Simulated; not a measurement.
Theory: DFT PBE, scalar-relativistic, plane waves, PAW. The screen uses 420 eV, coarse Γ-centred meshes (up to 0.6 Å⁻¹ on the start cell), Gaussian smearing of 0.15 eV, tolerances of 0.08 eV/Å and 0.8 GPa and 16 steps at most, with the symmetry of each start kept. No spin polarisation. Energies are free energies per atom, good to about 0.1 eV/atom between metallic cells, end volumes are rough, and groups of ends are read at 0.1 Å.

Two trial cells of Sn2HgBN3, not yet relaxed:

Cell 1.

```yaml
crystal:
  lattice:
    - [-2.74522, 2.75547, 4.14999]
    - [2.74522, -2.75547, 4.14999]
    - [2.74522, 2.75547, -4.14999]
  atoms:
    - { symbol: Sn, position: [0.31369, 0.81369, 0.50000] }
    - { symbol: Sn, position: [0.68631, 0.18631, 0.50000] }
    - { symbol: B, position: [0.00000, 0.50000, 0.50000] }
    - { symbol: Hg, position: [0.00000, 0.00000, 0.00000] }
    - { symbol: N, position: [0.84032, 0.34032, 0.50000] }
    - { symbol: N, position: [0.15968, 0.65968, 0.50000] }
    - { symbol: N, position: [0.50000, 0.50000, 0.00000] }
```

Cell 2.

```yaml
crystal:
  lattice:
    - [5.87709, 0.00000, 0.00000]
    - [-2.93855, 5.08971, 0.00000]
    - [0.00000, 0.00000, 4.81518]
  atoms:
    - { symbol: Sn, position: [0.33333, 0.66667, 0.50000] }
    - { symbol: Sn, position: [0.66667, 0.33333, 0.50000] }
    - { symbol: B, position: [0.00000, 0.00000, 0.50000] }
    - { symbol: Hg, position: [0.00000, 0.00000, 0.00000] }
    - { symbol: N, position: [0.29572, 0.00000, 0.50000] }
    - { symbol: N, position: [0.00000, 0.29572, 0.50000] }
    - { symbol: N, position: [0.70428, 0.70428, 0.50000] }
```

**Question.** Compare their energies before and after the relaxation.

**Answer.** As given, cell 2 is lower by 5.57 eV/atom. Relaxed, cell 2 is lower by 0.60 eV/atom, so the order holds. Cell 1 goes from Immm at 17.9 Å³/atom to Immm at 21.3 Å³/atom and gains 5.36 eV/atom. Cell 2 goes from P-62m at 20.6 Å³/atom to P-62m at 28.8 Å³/atom and gains 0.38 eV/atom. The closest pair in cell 1 goes from Sn–N at 1.28 Å to B–N at 1.36 Å. The closest pair in cell 2 goes from B–N at 1.74 Å to B–N at 1.47 Å. At the end: the shortest distance is 1.36 Å (B–N) in cell 1 and 1.47 Å (B–N) in cell 2.

Weakly bound directions are ill-defined at this level, which has no dispersion term (Immm, P-62m), and this can change margins and order among such cells. Spin–orbit coupling, which can matter for Hg, is left out.

Time and hardware: of two of the runs behind this (PBE cell relaxation; inputs of 7 atoms), the shorter needed 57 s of wall time and the longer 78 s, on one thread of Arm Neoverse V1. Launch command: `dft run input.yaml --threads 1 --pin off --max-ram 2560MiB --backend cpu --events-out ev --progress --plain --runs-dir out`. The hosts were shared, so the times are rough. The program was a development build.
